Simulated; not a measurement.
A run of the program:

input

```
crystal:
  lattice:
    - [2.15384681, -1.92905114, 0.0]
    - [2.15384681, 1.92905114, 0.0]
    - [-1.97811499, 0.0, 4.25610981]
  atoms:
    - { symbol: Ti, position: [0.0, 0.0, 0.0] }
    - { symbol: P, position: [0.0, 0.0, 0.5] }
hamiltonian:
  xc: hse06
  pseudopotentials: { kind: paw }
kpoints:
  mp_grid: { grid: [5, 5, 3] }
  band_path:
    path:
      - [[0.0, 0.0, 0.0], [-0.5, -0.5, 0.0], [-0.5095950291, -0.5095950291, 0.0496070474], [-0.5, -0.5, 0.5], [-0.6004768311, -0.3995231689, 0.5]]
      - [[-0.3995231689, 0.3995231689, 0.5], [0.0, 0.0, 0.5], [-0.4904049709, -0.4904049709, 0.9503929526]]
      - [[-0.5, -0.5, 0.0], [-0.5061427637, -0.4938572363, 0.0]]
      - [[-0.4938572363, 0.4938572363, 0.0], [0.0, 0.0, 0.0], [-0.5, 0.0, 0.0]]
      - [[-0.5, 0.0, 0.5], [0.0, 0.0, 0.0]]
    npoints: 4
scf:
  occupations: { method: fermi_dirac, width: 0.05 }
  n_extra_bands: 6
output:
  forces: true
  stress: true
  eigenvalues: true
  fatbands: false
```

Hardware: 1 × NVIDIA H100 80GB HBM3 with 2 threads of AMD EPYC 7R13 Processor (Zen 3), with other jobs on the host.

Problem. Estimate the wall time of this run.

Solution. It took 76 s on 1 × NVIDIA H100 80GB HBM3 with 2 threads of AMD EPYC 7R13 Processor (Zen 3) (shared host), peak memory 1.7 GiB. Counts: scf iterations 20, plane waves 687, k points 24, bands 15.
